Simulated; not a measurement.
TiI2:

```
Ti I
1.0
     0.00000    3.66704    3.66704
     3.66704    0.00000    3.66704
     3.66704    3.66704    0.00000
Ti I
1 2
Direct
  0.00000 0.00000 0.00000
  0.25000 0.25000 0.25000
  0.75000 0.75000 0.75000
```

The cell comes from a database or a generator and needn't be the stable form of this composition.

Below is the output of the program for this cell. Logs are shortened: lines on timing, memory, paths and dates and some standing lists are left out, and cuts for length are marked.

```text
Warning: RAYON_NUM_THREADS=2 ignored (pool sized by the plan → 2); use --threads N
Engine: dft, aarch64-unknown-linux-gnu
Pseudopotentials: kind: paw
Pseudopotential: Ti, paw, valence charge 12, recommended cutoff 420 eV (normal), Ti.paw
Pseudopotential: I, paw, valence charge 17, recommended cutoff 420 eV (normal), I.paw
Functional definition: PBE
  parameter kappa = 0.804
  parameter beta = 0.06672455060314922
  exchange = pbe_x(kappa = kappa, mu = beta*pi^2/3)
  correlation = pbe_c(beta = beta)
Crystal: 3 atoms, lattice volume = 98.623 Å³
Basis set: ecut = 420 eV, 1917 PW (Γ), exchange–correlation on 72×72×72 points (8 copies of the dense FFT grid, shifted against one another)
Bands: 28, of which v1, the nominal top of the filled ones, is band 23 counted from 1 (22 counted from 0)
Symmetry: 48 space group operations
Space group: Fm-3m (ITA 225), of the structure as read, at distance tolerance 4.6e-5 Å
k-points: 16 of 216
Non-local potential: Ti, projectors of the file, l = 0: 3, l = 1: 2, l = 2: 3, l = 3: 1
Non-local potential: I, projectors of the file, l = 0: 2, l = 1: 2, l = 2: 2, l = 3: 2
PAW form: soft (Blöchl's): semilocal exchange-correlation on the pseudo side does not see the compensation charge
PAW one-centre angular grid: Ti, 590 points (default); XC on 64 Gauss nodes
PAW one-centre angular grid: I, 590 points (default); XC on 64 Gauss nodes
Initial density: superposition of atomic densities (neutral atoms: chi_scale 0, normalization atom), corrected by the library's trained network
Initial wavefunctions: pseudopotential atomic-orbital guess
Functional: x = pbe(κ = 0.804, μ = 0.2195149727645171), c = pbe(β = 0.06672455060314922)
SCF iter   1: F=—  HF=-17525.696150 eV  |F-HF|=—  |Δ(HF+E_count)|=         —  Δρ=2.08e-3  dr2=3.59e-3  ethr=1.77e-3  ⟨swp⟩=6.2  Hψ=2027  notcnv=0
preconditioner: auto → LDOS  [metal: Δε(μ)=0.030 eV  Ē_g=6.690 eV  σ=0.050 eV  W_gap=0.15  n_scr=14 (ndim 8)  ℏωp=15.9 eV  f_vac=0.092  D(μ)=13.74/eV (n_scr^D=180)  β→1.0]
[... 63 lines left out ...]
E sigma→0 (E₀):  -17525.730305 eV
Entropy (-TS):   -0.092881 eV (-30.960 meV/atom)
Fermi energy:    9.885196 eV
--- Per-component energies (eV) ---
  E_band       = -893.465733
  E_kinetic    = 648.855262
  E_local      = -4663.880107  (includes V_loc(G=0)·N_el)
  E_nonlocal   = -169.993844
  E_hartree    = 2336.947597
  E_xc         = -352.421507
  E_vxc        = -377.676846  (∫ρ·V_xc dr)
  E_paw        = -10680.844405  (= ΣΔE_a)
  E_vpaw       = -1004.665606  (= ΣTr[D̂ρ^β])
  E_aug_tail   = 0.000049  (compensation charges beyond the density's cutoff)
  E_ewald      = -4644.346912
  E_smearing   = -0.092881  (= −TS)
  E_closure    = -0.000000  (closes the sum)
  Σ components = -17525.776746   (vs F -17525.776746, Δ=0.00e0)
--- Forces (eV/Å), atoms counted from 1 ---
  atom   1  Ti    -0.00000000     0.00000000     0.00000000
  atom   2  I      0.00000000     0.00000000     0.00000000
  atom   3  I     -0.00000000    -0.00000000    -0.00000000
  max |Σ_I F_I| component: 5.78e-18 eV/Å
--- Stress (GPa, compression-positive) ---
        0.001810       0.000000       0.000000
        0.000000       0.001810      -0.000000
        0.000000      -0.000000       0.001810
  P = ⅓ Tr σ = 0.0018 GPa (0.018 kbar)
--- Band table (eV; the first three rows and the last of 16) ---
  k-point 0: bands = ["-47.8831", "-36.3045", "-36.3045", "-36.2996", "-36.2996", "-36.2996", "-36.2962", "-36.2962", "-36.2962", "-36.2931", "-36.2931", "-24.1555", "-24.1555", "-24.1555", "-5.0974", "-2.8794", "4.7017", "4.7017", "4.7017", "7.5961", "7.5961", "7.5961", "9.6391", "9.6391", "11.3963", "11.3963", "11.3963", "11.7784"]
  k-point 1: bands = ["-47.8831", "-36.3038", "-36.3038", "-36.2994", "-36.2994", "-36.2993", "-36.2964", "-36.2964", "-36.2964", "-36.2939", "-36.2939", "-24.1561", "-24.1556", "-24.1556", "-4.9614", "-3.0582", "4.8094", "4.8094", "4.8961", "6.9492", "7.1569", "7.1569", "9.8387", "9.8387", "10.8147", "11.2362", "11.2362", "12.4710"]
  k-point 2: bands = ["-47.8831", "-36.3017", "-36.3017", "-36.2987", "-36.2987", "-36.2986", "-36.2970", "-36.2970", "-36.2970", "-36.2959", "-36.2959", "-24.1574", "-24.1558", "-24.1558", "-4.5868", "-3.5050", "5.1214", "5.1214", "5.2125", "6.0686", "6.3946", "6.3946", "9.8946", "9.8946", "10.4141", "11.2499", "11.2499", "13.2319"]
  k-point 15: bands = ["-47.8831", "-36.3031", "-36.3012", "-36.2991", "-36.2983", "-36.2978", "-36.2978", "-36.2973", "-36.2965", "-36.2964", "-36.2945", "-24.1577", "-24.1568", "-24.1563", "-4.1355", "-3.8123", "3.3664", "4.0011", "5.0200", "6.6055", "7.6615", "8.6550", "9.7197", "10.0306", "10.4465", "10.6578", "11.2318", "12.5699"]
--- Relaxed structure (4 steps of the walk, 4 accepted, 1 SCFs on fresh bases) ---
  F+E_penalty+E_count = -17525.77674617 eV   max|allowed force component| = 1.311e-17 eV/Å   (the final SCF, on the basis selected at the relaxed cell)
  cell:  # Å, volume = 90.3339 Å³
    - [-1.9426105875414434e-34, 3.5612864188617386, 3.5612864188617386]
    - [3.5612864188617386, -7.260905146876215e-34, 3.5612864188617386]
    - [3.5612864188617386, 3.5612864188617386, -3.184607520559716e-36]
  atoms:
    - { symbol: Ti, position: [-2.076635165811206e-35, 3.4967709597743037e-35, -3.3052919763186055e-36] }
    - { symbol: I, position: [0.25, 0.25, 0.25] }
    - { symbol: I, position: [0.75, 0.75, 0.75] }
```

Q: What input gives this log?

A: Relaxation of cell and atoms with PBE, no spin polarisation. The files as run (others can give the same):

input.yaml
```yaml
crystal:
  lattice:
    - [0.0, 3.66704453, 3.66704453]
    - [3.66704453, 0.0, 3.66704453]
    - [3.66704453, 3.66704453, 0.0]
  atoms:
    - { symbol: Ti, position: [0.0, 0.0, 0.0] }
    - { symbol: I, position: [0.25, 0.25, 0.25] }
    - { symbol: I, position: [0.75, 0.75, 0.75] }
hamiltonian:
  xc: pbe
  pseudopotentials: { kind: paw }
kpoints:
  mp_grid: { grid: [6, 6, 6] }
scf:
  occupations: { method: fermi_dirac, width: 0.05 }
output:
  forces: true
  stress: true
  eigenvalues: true
relax:
  f_tol: 0.01
  max_steps: 40
  cell: { stress_tol: 0.05 }
```

Potentials or basis: built-in PAW.
The run is started by
```console
$ dft run input.yaml --threads 2 --pin off --max-ram 5632MiB --backend cpu --events-out ev --progress --plain --runs-dir out
```

Caveat: the plane-wave basis is chosen anew once the cell has moved, so the energies of steps on either side of that aren't comparable; semilocal functionals often make such compounds metallic where correlation or magnetic order opens a gap, which also shifts bond lengths.

Timing: the PBE cell relaxation behind this (3 atoms in its input) took 7.5 s on 2 threads of Arm Neoverse V2, with a peak memory of 0.39 GiB. The host was shared, so the time is rough. The program was a development build.
